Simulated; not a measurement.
Method: DFT PBE, scalar-relativistic, plane waves, PAW. All cells share a 420 eV cutoff and Γ-centred k meshes spaced at most about 0.3 Å⁻¹ (about 0.25 or finer for metals, 2π included). Spin is collinear in cells that carry moments; the others ran without spin or lost their moments.

These are static total energies at zero pressure.

Question: Which of these relaxed structures of VPdCl4 is the lowest in energy?
A.
(parallel moments up to 1.5 μB)
```
V Pd Cl
1.0
     5.01649    0.00000    0.00000
     0.00000    5.01649    0.00000
     0.00000    0.00000    8.35535
V Pd Cl
1 1 4
Direct
  0.50000 0.50000 0.00000
  0.00000 0.00000 0.00000
  0.50000 0.50000 0.73498
  0.50000 0.50000 0.26502
  0.00000 0.50000 0.00000
  0.50000 0.00000 0.00000
```

B.
(parallel moments up to 2.2 μB)
```
V Pd Cl
1.0
     5.13968    0.00000    0.00000
     0.00000    5.13968    0.00000
     0.00000    0.00000    4.77837
V Pd Cl
1 1 4
Cartesian
  0.0000 0.0000 0.0000
  2.5698 2.5698 0.0000
  2.5698 2.5698 2.3892
  0.0000 2.5698 0.0000
  2.5698 0.0000 0.0000
  0.0000 0.0000 2.3892
```

C.
(no moments)
```
V Pd Cl
1.0
    -2.79387    2.79387    5.80314
     2.79387   -2.79387    5.80314
     2.79387    2.79387   -5.80314
V Pd Cl
1 1 4
Direct
  0.00000 0.00000 0.00000
  0.50000 0.50000 0.00000
  0.66666 0.66666 0.54397
  0.87731 0.33334 0.00000
  0.12269 0.12269 0.45604
  0.33334 0.87731 0.00000
```

Answer: C. The next of these, B, lies 105 meV/atom higher. Forms: C I-42m; B P4/mmm; A P4/mmm. Counting Cl atoms around Pd and V (those within 1.25 times the shortest such distance or 1.15 times the sum of covalent radii; a plus sign parts nearer from farther groups): C has V 4, Pd 4; B has V 6, Pd 6; A has V 2+4, Pd 4. All come from invented guesses. The lowest form computed is the arrangement of C with opposed, unequal moments (V +1.2, Pd -0.4 μB) (I-42m), 53 meV/atom below it.

For metals, differences of a few meV/atom aren't resolved. No dispersion correction is applied, so the spacing and binding between layers, chains or molecules are poorly described (I-42m, P4/mmm at 35.0 Å³/atom), and this can change margins and order among such cells. In I-42m an odd number of electrons in the primitive cell allows no gap without spin; a larger cell or a magnetic state could open one. No Hubbard U is applied to the 3d shell of V. Another magnetic order may lie lower. Cells relaxed within their symmetry can be saddle points. Some types were kept out of the candidates beforehand, so the set may lack a known form.
